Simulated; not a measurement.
Input

```yaml
crystal:
  lattice:
    - [4.3913186199, 0.0, 0.0]
    - [-2.1956593099, 3.802993481, 0.0]
    - [0.0, 0.0, 2.7086204611]
  atoms:
    - { symbol: Ir, position: [0.0, 0.0, 0.0] }
    - { symbol: Ir, position: [0.3333333333, 0.6666666667, 0.5] }
    - { symbol: Ir, position: [0.6666666667, 0.3333333333, 0.5] }
hamiltonian:
  xc: pbesol
  pseudopotentials:
    kind: paw
    paw:
      Ir: "pseudopotentials/Ir.paw"
basis:
  ecutwfc: 420
  fft_grid_basis: typed
kpoints:
  mp_grid: { grid: [11, 11, 15], shift: [0, 0, 0] }
magnetization:
  spin_polarized: false
scf:
  occupations: { method: fermi_dirac, width: 0.1 }
output:
  stress: true
```

Output

```
Warning: the record states the generating functional pbe (its physics header spells it `PBE`), which answers neither for hamiltonian.xc's functional nor for the pbesol family's — results may be inconsistent (PPs are generated against a specific XC)
Engine: dft, aarch64-unknown-linux-gnu
Pseudopotentials: kind: paw
Pseudopotential: Ir, paw, valence charge 17, recommended cutoff 420 eV (normal) 
Functional definition: PBEsol
  exchange = pbesol_x
  correlation = pbesol_c
Crystal: 3 atoms, lattice volume = 45.234 Å³
Basis set: ecut = 420 eV, 903 PW (Γ)
Bands: 31, of which v1, the nominal top of the filled ones, is band 26 counted from 1 (25 counted from 0)
Symmetry: 24 space group operations
Space group: P6/mmm (ITA 191), of the structure as read, at distance tolerance 3.6e-5 Å
k-points: 128 of 1815
Non-local potential: Ir, projectors of the file, l = 0: 3, l = 1: 2, l = 2: 2, l = 3: 1
PAW form: soft (Blöchl's): semilocal exchange-correlation on the pseudo side does not see the compensation charge
PAW frozen core: Ir, regenerated for the run's functional, and the local potential with it (the file was generated under x = pbe(κ = 0.804, μ = 0.2195149727645171), c = pbe(β = 0.06672455060314922))
PAW one-centre angular grid: Ir, 590 points (default); XC on 64 Gauss nodes
Initial density: superposition of atomic densities (neutral atoms: chi_scale 0, normalization atom), corrected by the library's trained network
Initial wavefunctions: pseudopotential atomic-orbital guess
Functional: x = pbesol(κ = 0.804, μ = 0.12345679012345678), c = pbesol(β = 0.046)
SCF iter   1: F=—  HF=-35396.033891 eV  |F-HF|=—  |Δ(HF+E_count)|=         —  Δρ=1.22e-2  dr2=7.68e-2  ethr=1.77e-3  ⟨swp⟩=4.9  Hψ=13268  notcnv=0
SCF iter   2: F=—  HF=-35396.031739 eV  |F-HF|=—  |Δ(HF+E_count)|=   2.15e-3  Δρ=8.01e-3  dr2=4.35e-2  ethr=1.51e-4  ⟨swp⟩=1.0  Hψ=4992  notcnv=0
SCF iter   3: F=—  HF=-35396.027807 eV  |F-HF|=—  |Δ(HF+E_count)|=   3.93e-3  Δρ=1.07e-3  dr2=6.58e-4  ethr=8.53e-5  ⟨swp⟩=1.0  Hψ=3971  notcnv=0
SCF iter   4: F=—  HF=-35396.027766 eV  |F-HF|=—  |Δ(HF+E_count)|=   4.08e-5  Δρ=3.44e-4  dr2=3.37e-5  ethr=1.29e-6  ⟨swp⟩=2.0  Hψ=5445  notcnv=0
SCF iter   5: F=—  HF=-35396.027755 eV  |F-HF|=—  |Δ(HF+E_count)|=   1.14e-5  Δρ=4.71e-5  dr2=6.40e-7  ethr=6.61e-8  ⟨swp⟩=2.0  Hψ=5706  notcnv=0
SCF iter   6: F=-35396.027755 eV  HF=-35396.027755 eV  |F-HF|=1.25e-8  |Δ(HF+E_count)|=   1.81e-7  Δρ=1.07e-5  dr2=2.71e-8  ethr=1.96e-10  ⟨swp⟩=4.0  Hψ=13026  notcnv=0
SCF 1 converged in 6 iterations: F = -35396.027755 eV  dr2 = 2.71e-8
SCF converged after 6 iterations
Free energy (F): -35396.027755 eV
Harris-Foulkes:  -35396.027755 eV  (|F-HF|=1.25e-8)
Internal energy: -35395.871502 eV  (E = F + TS)
E sigma→0 (E₀):  -35395.949628 eV
Entropy (-TS):   -0.156253 eV (-52.084 meV/atom)
Fermi energy:    23.648609 eV
--- Per-component energies (eV) ---
  E_band       = -342.656013
  E_kinetic    = 1864.320748
  E_local      = -3446.529702  (includes V_loc(G=0)·N_el)
  E_nonlocal   = 228.281599
  E_hartree    = 1305.037927
  E_xc         = -796.709975
  E_vxc        = -895.386226  (∫ρ·V_xc dr)
  E_paw        = -27266.063619  (= ΣΔE_a)
  E_vpaw       = -703.423250  (= ΣTr[D̂ρ^β])
  E_aug_tail   = 0.000194  (compensation charges beyond the density's cutoff)
  E_ewald      = -7285.004529
  E_core_change = 0.795854  (= ΣΔE_core)
  E_smearing   = -0.156253  (= −TS)
  E_closure    = -0.000000  (closes the sum)
  Σ components = -35396.027755   (vs F -35396.027755, Δ=0.00e0)
--- Stress (GPa, compression-positive) ---
      -13.029760       0.000000       0.000000
        0.000000     -13.029760       0.000000
        0.000000       0.000000     -12.153019
  P = ⅓ Tr σ = -12.7375 GPa (-127.375 kbar)
```

Timing: the PBEsol equation of state behind this (3 atoms in its input) took 5.3 s of wall time on 2 threads (processor not recorded). The program was a development build.
